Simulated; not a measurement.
Theory: DFT PBE, scalar-relativistic, plane waves, PAW. Settings: cutoff 420 eV, Γ-centred meshes spaced at most about 0.3 Å⁻¹, and about 0.25 Å⁻¹ or finer for metals (2π included), Gaussian smearing. No spin polarisation.

Temperature and zero-point effects are left out.

Question: Which of these relaxed structures of CaC is the lowest in energy?
1.

```cif
data_structure
_symmetry_space_group_name_H-M 'P6_3/mmc'
_symmetry_Int_Tables_number 194
_cell_length_a 4.2927
_cell_length_b 4.2927
_cell_length_c 3.7281
_cell_angle_alpha 90.000
_cell_angle_beta 90.000
_cell_angle_gamma 120.000
_cell_volume 59.50
loop_
_atom_site_label
_atom_site_type_symbol
_atom_site_symmetry_multiplicity
_atom_site_Wyckoff_symbol
_atom_site_fract_x
_atom_site_fract_y
_atom_site_fract_z
_atom_site_occupancy
Ca1 Ca 2 c 0.33333 0.66667 0.25000 1
C1 C 2 b 0.00000 0.00000 0.25000 1
```

2.

```cif
data_structure
_symmetry_space_group_name_H-M 'P-3m1'
_symmetry_Int_Tables_number 164
_cell_length_a 3.8610
_cell_length_b 3.8610
_cell_length_c 7.2621
_cell_angle_alpha 90.000
_cell_angle_beta 90.000
_cell_angle_gamma 120.000
_cell_volume 93.75
loop_
_atom_site_label
_atom_site_type_symbol
_atom_site_symmetry_multiplicity
_atom_site_Wyckoff_symbol
_atom_site_fract_x
_atom_site_fract_y
_atom_site_fract_z
_atom_site_occupancy
Ca1 Ca 2 d 0.33333 0.66667 0.74039 1
C1 C 2 c 0.00000 0.00000 0.91236 1
```

Answer: 2. The other, cell 1, lies 0.89 eV/atom higher. Forms: cell 2 P-3m1; cell 1 P6_3/mmc. Counting C atoms around Ca (those within 1.25 times the shortest such distance or 1.15 times the sum of covalent radii): cell 2 has Ca 3; cell 1 has Ca 3. Cell 2 holds C–C pairs (shortest 1.27 Å); in cell 1 the shortest C–C distance is 1.86 Å, near bonding range too. Both come from invented guesses. Even the lowest of the cells shown lies +0.08 eV/atom against the elements.

Cells relaxed within their symmetry can be saddle points. Some candidate types were left out of the draw beforehand, so a known form may be missing.
